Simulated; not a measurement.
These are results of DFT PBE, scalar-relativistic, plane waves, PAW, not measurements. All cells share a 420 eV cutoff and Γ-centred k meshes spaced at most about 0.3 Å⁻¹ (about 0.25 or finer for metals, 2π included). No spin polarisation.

Temperature and zero-point effects are left out.

Two relaxed structures of Ga₂P:

A.

```cif
data_structure
_symmetry_space_group_name_H-M 'P-4m2'
_symmetry_Int_Tables_number 115
_cell_length_a 3.7063
_cell_length_b 3.7063
_cell_length_c 4.3876
_cell_angle_alpha 90.000
_cell_angle_beta 90.000
_cell_angle_gamma 90.000
_cell_volume 60.27
loop_
_atom_site_label
_atom_site_type_symbol
_atom_site_symmetry_multiplicity
_atom_site_Wyckoff_symbol
_atom_site_fract_x
_atom_site_fract_y
_atom_site_fract_z
_atom_site_occupancy
Ga1 Ga 2 g 0.50000 0.00000 0.64905 1
P1 P 1 a 0.00000 0.00000 0.00000 1
```

B.

```cif
data_structure
_symmetry_space_group_name_H-M 'P6_3/mmc'
_symmetry_Int_Tables_number 194
_cell_length_a 4.6824
_cell_length_b 4.6824
_cell_length_c 5.5554
_cell_angle_alpha 90.000
_cell_angle_beta 90.000
_cell_angle_gamma 120.000
_cell_volume 105.48
loop_
_atom_site_label
_atom_site_type_symbol
_atom_site_symmetry_multiplicity
_atom_site_Wyckoff_symbol
_atom_site_fract_x
_atom_site_fract_y
_atom_site_fract_z
_atom_site_occupancy
Ga1 Ga 2 a 0.00000 0.00000 0.50000 1
Ga2 Ga 2 d 0.66667 0.33333 0.25000 1
P1 P 2 c 0.66667 0.33333 0.75000 1
```

Question: Which is lower in energy, and by how much?

Answer: A is lower, by 73 meV/atom. A has space group P-4m2 (No. 115), 20.1 Å³/atom and no gap on its mesh; B has the Ni2In type, space group P6_3/mmc (No. 194), 17.6 Å³/atom and no gap. Counting P atoms around Ga (those within 1.25 times the shortest such distance or 1.15 times the sum of covalent radii; the shortest distance is added where it is long for a bond; a slash parts the counts of unlike sites), A has Ga 2 and B has Ga 5 from 2.7 Å/6 from 3.0 Å. The lower one is the more open, so pressure narrows the difference. Even the lower one lies +0.04 eV/atom against the reference forms of the elements (uncorrected), so neither is stable at this level. In A, Ga is surrounded by 2 P at 2.41 Å; P has 4 Ga at 2.41 Å. In B, Ga on a site of symmetry -3m has 2 Ga at 2.78 Å, 6 Ga at 3.04 Å and 6 P at 3.04 Å; Ga on a site of symmetry -6m2 has 5 P at 2.70–2.78 Å and 6 Ga at 3.04 Å; P has 5 Ga at 2.70–2.78 Å and 6 Ga at 3.04 Å. Both come from invented guesses.

In P-4m2 an odd number of electrons in the primitive cell allows no gap without spin; a larger cell or a magnetic state could open one. Cells relaxed within their symmetry can be saddle points.
